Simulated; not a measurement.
# Two states of TiVF₆

```
Ti V F
1.0
     0.00000    5.54460    0.00000
     5.54460    0.00000    0.00000
     2.77230    2.77230   -4.22986
Ti V F
1 1 6
Direct
  0.00000 0.00000 0.00000
  0.50000 0.50000 0.00000
  0.24400 0.24400 0.00000
  0.24400 0.75600 0.00000
  0.75600 0.75600 0.00000
  0.75600 0.24400 0.00000
  0.21600 0.21600 0.56800
  0.78400 0.78400 0.43200
```

Level: r2SCAN; 500 eV; 5×5×5 Γ-centred mesh; fermi-dirac occupations (width 0.1 eV); the program, fixed geometry.

State A: V2 up (collinear spin). State B: no moments (no spin polarisation).

**Question.** Which state is lower, and how do they differ?

**Answer.** State A is lower by 292.1 meV an atom at zero smearing; in free energy at this smearing B lies +274.0 meV an atom from A.

```json
{"state": "A", "free energy (meV/atom)": "0.0", "largest moment in a small sphere (μB)": "2.10", "net moment (μB/cell)": "3.00", "gap on mesh (eV)": "0.53", "pressure (GPa)": "-2.5", "largest force (eV/Å)": "1.53"}
{"state": "B", "free energy (meV/atom)": "274.0", "largest moment in a small sphere (μB)": "0.00", "net moment (μB/cell)": "0.00", "gap on mesh (eV)": "metal", "pressure (GPa)": "-3.8", "largest force (eV/Å)": "2.06"}
```

Origin: a known structure type with other elements, at an estimated volume, so it need not be a known compound. Caveats: an odd or shifted mesh can miss the band edges, so this level's true gap may be smaller; atoms or cell far from equilibrium; odd electron count without spin polarisation, so a magnetic state may lie lower; correlation that this level lacks may open a gap in such a compound.

Cost: of two timed runs behind this (inputs of 8 atoms), the shorter took 77 s of wall time and the longer 6.6 min, on one thread (processor not recorded). The program was a development build.
